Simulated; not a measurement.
## Two states of NiBr$_{4}$

```yaml
crystal:
  lattice:
    - [5.62545, 3.24526, 0.00169]
    - [-1.88273, 3.25839, 0.00177]
    - [1.87509, 1.08506, 6.16359]
  atoms:
    - { symbol: Ni, position: [0.02353, 0.97501, 0.98682] }
    - { symbol: Br, position: [0.22162, 0.45496, 0.77788] }
    - { symbol: Br, position: [0.76015, 0.04569, 0.76711] }
    - { symbol: Br, position: [0.27829, 0.03210, 0.19974] }
    - { symbol: Br, position: [0.76347, 0.50773, 0.22032] }
```

Level: PBE; 420 eV; 3×5×3 (shifted by 0.5, 0.5, 0.5 steps) mesh; fermi-dirac occupations (width 0.0215 eV); the program, fixed geometry.

State A: Ni1 up (collinear spin). State B: no moments (no spin polarisation).

**Question.** Which state is lower, and how do they differ?

**Answer.** State A is lower by 17.3 meV an atom at zero smearing; in free energy at this smearing B lies +16.6 meV an atom from A.

| state | free energy (meV/atom) | largest moment in a small sphere (μB) | net moment (μB/cell) | gap on mesh (eV) | pressure (GPa) | largest force (eV/Å) |
| --- | --- | --- | --- | --- | --- | --- |
| A | 0.0 | 0.74 | 1.77 | metal | -2.5 | 0.91 |
| B | 16.6 | 0.00 | 0.00 | metal | -3.0 | 0.88 |

Origin: a cell with a point defect, so it need not be a known compound. Caveats: semilocal functionals often miss the gap of such magnets; the k mesh is coarse if the cell is a metal.

Of two timed runs behind this (inputs of 5 atoms), the shorter took 17 s of wall time and the longer 42 s, on one thread (processor not recorded). The program was a development build.
